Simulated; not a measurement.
input.yaml

```yaml
crystal:
  lattice:
    - [2.2595922788, 0.0, 0.0]
    - [0.0, 2.2595922788, 0.0]
    - [0.0, 0.0, 2.2595922788]
  atoms:
    - { symbol: Mn, position: [0.0, 0.0, 0.0] }
hamiltonian:
  xc: r2scan
  pseudopotentials:
    kind: paw_fr
    paw:
      Mn: "pseudopotentials/Mn.paw"
basis:
  ecutwfc: 500
  fft_grid_basis: typed
kpoints:
  mp_grid: { grid: [14, 14, 14], shift: [0, 0, 0] }
magnetization:
  noncollinear: true
  spin_orbit: true
scf:
  occupations: { method: fermi_dirac, width: 0.1 }
```

and its output:

```
Engine: dft, x86_64-unknown-linux-gnu
Pseudopotentials: kind: paw_fr
Pseudopotential: Mn, paw_fr, valence charge 15, recommended cutoff 500 eV (meta_gga) 
Functional definition: r2SCAN
  parameter k0 = 0.174
  parameter k1 = 0.065
  parameter a1 = 4.9479
  exchange = r2scan_x(k0 = k0, k1 = k1, a1 = a1)
  correlation = r2scan_c
non-collinear run that drives no moment, with spin-orbit: no starting moment large enough to seed its density (crystal.atoms[].spin), no starting occupations that ask for one, no magnetisation constraint and no magnetic field, so the semilocal B_xc is pinned to zero
Crystal: 1 atoms, lattice volume = 11.537 Å³
Basis set: ecut = 500 eV, 257 PW (Γ), exchange–correlation on 72×72×72 points (64 copies of the dense FFT grid, shifted against one another)
Bands: 24, of which v1, the nominal top of the filled ones, is band 15 counted from 1 (14 counted from 0)
Symmetry: 48 space group operations + 48 with time reversal
Magnetic group: BNS 221.93 (UNI 1595), of the structure as read, at distance tolerance 2.3e-5 Å
k-points: 120 of 2744
Projection manifold: j_resolved (fully-relativistic pseudo-atomic orbitals)
Non-local potential: Mn, projectors of the file, l = 0: 3, l = 1: 4, l = 2: 6, l = 3: 2
PAW form: soft (Blöchl's): semilocal exchange-correlation on the pseudo side does not see the compensation charge
PAW frozen core: Mn, regenerated for the run's functional (the file was generated under x = pbe(κ = 0.804, μ = 0.2195149727645171), c = pbe(β = 0.06672455060314922))
PAW one-centre angular grid: Mn, 590 points (default); XC on 224 Gauss nodes
Initial density: superposition of atomic densities (chi_scale 0.1, normalization cell)
Initial wavefunctions: pseudopotential atomic-orbital guess
Functional: x = r2scan, c = r2scan; τ floored in thin density (d = 2e-4 eV/Å³)
iter 1 solved again at ethr=2.26e-3 eV; its pass at ethr=3.10e-3 eV (dr2=3.38e-1 eV) is discarded
SCF iter   1: F=—  HF=-3901.419931 eV  |F-HF|=—  |Δ(HF+E_count)|=         —  Δρ=8.14e-2  dr2=3.46e-1  dr2_τ=1.36e-2  dr2_m=0.00e0 (ungated)  ethr=2.26e-3  |M|=0.00e0 ∫|m|=0.00e0 μB  |m|>n=0.0e0 m-floor=0.0e0 τ_xc=0.0e0  β_m=0.30  ⟨swp⟩=1.1  Hψ=9605  notcnv=0
SCF iter   2: F=—  HF=-3901.421861 eV  |F-HF|=—  |Δ(HF+E_count)|=   1.93e-3  Δρ=4.39e-2  dr2=6.44e-2  dr2_τ=1.87e-3  dr2_m=0.00e0 (ungated)  ethr=2.26e-3  |M|=0.00e0 ∫|m|=0.00e0 μB  |m|>n=0.0e0 m-floor=0.0e0 τ_xc=0.0e0  β_m=0.41  ⟨swp⟩=2.6  Hψ=2251  notcnv=0
SCF iter   3: F=—  HF=-3901.441549 eV  |F-HF|=—  |Δ(HF+E_count)|=   1.97e-2  Δρ=2.13e-2  dr2=1.26e-2  dr2_τ=7.98e-5  dr2_m=0.00e0 (ungated)  ethr=4.29e-4  |M|=0.00e0 ∫|m|=0.00e0 μB  |m|>n=0.0e0 m-floor=0.0e0 τ_xc=0.0e0  β_m=0.60  ⟨swp⟩=2.1  Hψ=2318  notcnv=0  defer=60
SCF iter   4: F=—  HF=-3901.454911 eV  |F-HF|=—  |Δ(HF+E_count)|=   1.34e-2  Δρ=5.16e-3  dr2=1.77e-3  dr2_τ=4.10e-6  dr2_m=0.00e0 (ungated)  ethr=8.38e-5  |M|=0.00e0 ∫|m|=0.00e0 μB  |m|>n=0.0e0 m-floor=0.0e0 τ_xc=0.0e0  β_m=0.80  ⟨swp⟩=2.0  Hψ=2832  notcnv=0  defer=72
SCF iter   5: F=—  HF=-3901.454647 eV  |F-HF|=—  |Δ(HF+E_count)|=   2.64e-4  Δρ=2.79e-4  dr2=2.97e-6  dr2_τ=5.45e-8  dr2_m=0.00e0 (ungated)  ethr=1.18e-5  |M|=0.00e0 ∫|m|=0.00e0 μB  |m|>n=0.0e0 m-floor=0.0e0 τ_xc=0.0e0  β_m=0.82  ⟨swp⟩=2.1  Hψ=1991  notcnv=0  defer=72
SCF iter   6: F=—  HF=-3901.454648 eV  |F-HF|=—  |Δ(HF+E_count)|=   1.52e-6  Δρ=6.14e-5  dr2=1.85e-7  dr2_τ=4.33e-9  dr2_m=0.00e0 (ungated)  ethr=1.98e-8  |M|=0.00e0 ∫|m|=0.00e0 μB  |m|>n=0.0e0 m-floor=0.0e0 τ_xc=0.0e0  β_m=0.91  ⟨swp⟩=2.2  Hψ=2296  notcnv=0  defer=72
SCF iter   7: F=-3901.454649 eV  HF=-3901.454649 eV  |F-HF|=1.10e-8  |Δ(HF+E_count)|=   2.60e-7  Δρ=1.98e-5  dr2=2.32e-8  dr2_τ=2.15e-10  dr2_m=0.00e0 (ungated)  ethr=6.67e-10  |M|=0.00e0 ∫|m|=0.00e0 μB  |m|>n=0.0e0 m-floor=0.0e0 τ_xc=0.0e0  ⟨swp⟩=3.0  Hψ=3415  notcnv=0
SCF 1 converged in 7 iterations: F = -3901.454649 eV  dr2 = 2.32e-8
SCF converged after 7 iterations
Magnetization: |M| = 0.0000 μB,  M = (+0.0000, +0.0000, +0.0000) μB
Absolute magnetization: 0.0000 μB (∫|m|)
  site 0: m = (+0.0000, +0.0000, +0.0000) μB, |m| = 0.0000 μB  (R = 0.93 Å)
Free energy (F): -3901.454649 eV
Harris-Foulkes:  -3901.454649 eV  (|F-HF|=1.10e-8)
Internal energy: -3901.400055 eV  (E = F + TS)
E sigma→0 (E₀):  -3901.427352 eV
Entropy (-TS):   -0.054594 eV (-54.594 meV/atom)
Fermi energy:    19.002764 eV
--- Per-component energies (eV) ---
  E_band       = -198.183761
  E_kinetic    = 310.629805
  E_local      = -1715.369203  (includes V_loc(G=0)·N_el)
  E_nonlocal   = 240.930034
  E_hartree    = 715.533261
  E_xc         = -111.163400
  E_vxc        = -164.043641  (∫ρ·V_xc dr)
  E_paw        = -1307.545674  (= ΣΔE_a)
  E_vpaw       = -312.778824  (= ΣTr[D̂ρ^β])
  E_aug_tail   = -0.000004  (compensation charges beyond the density's cutoff)
  E_vtau       = 11.389160  (kinetic-family band-sum trace: ∫τ·v_τ [+ j·A + Jᵃ·Aᵃ] dr)
  E_ewald      = -2034.131909
  E_core_change = -0.282965  (= ΣΔE_core)
  E_smearing   = -0.054594  (= −TS)
  E_closure    = 0.000000  (closes the sum)
  Σ components = -3901.454649   (vs F -3901.454649, Δ=0.00e0)
```

Launched by

```sh
dft run input.yaml --threads 1 --pin off --max-ram 3584MiB --backend cpu --events-out ev --progress --plain --runs-dir out
```

On 1 thread of Intel(R) Xeon(R) Platinum 8259CL CPU @ 2.50GHz (Skylake/Cascade Lake) (shared host) this took about 14 s of wall time and 14 s of CPU time.
